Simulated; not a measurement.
# Choice of functional: RuN

```
Ru N
1.0
     0.00000    2.15263    2.15263
     2.15263    0.00000    2.15263
     2.15263    2.15263    0.00000
Ru N
1 1
Direct
  0.00000 0.00000 0.00000
  0.50000 0.50000 0.50000
```

Atom numbers follow the list: Ru1, N2.

The cell was built from the rocksalt type and relaxed in the same program, and has space group Fm-3m; it needn't be a known or the stable phase.

Spin polarisation is left out, and whether a magnetic state lies lower isn't shown here.

One fixed cell is solved with several functionals by full-potential LAPW, scalar-relativistically. A positive pressure means that the functional wants a larger cell.

Settings: a Γ-centred 14×14×14 k mesh, Fermi–Dirac smearing of 0.08 eV, basis error target 0.5 meV/atom, no spin polarisation.

Order the settings by the pressure that they give at this fixed cell, lowest first.
A. PBEsol
B. PBE
C. LDA
D. r²SCAN

C (-17.56 GPa), A (-11.06 GPa), D (-3.99 GPa), B (-0.07 GPa).

```tsv
setting	P (GPa)	lowest level at Γ above −25 eV, from the valence-band top or, without a gap, the Fermi level (eV)
PBE	-0.07	-17.49
LDA	-17.56	-17.36
PBEsol	-11.06	-17.50
r²SCAN	-3.99	-18.35
```

Time and hardware: 4 timed runs behind this (inputs of 2 atoms) needed 21 to 53 s of wall time each, on one thread (processor not recorded). The program was a development build.
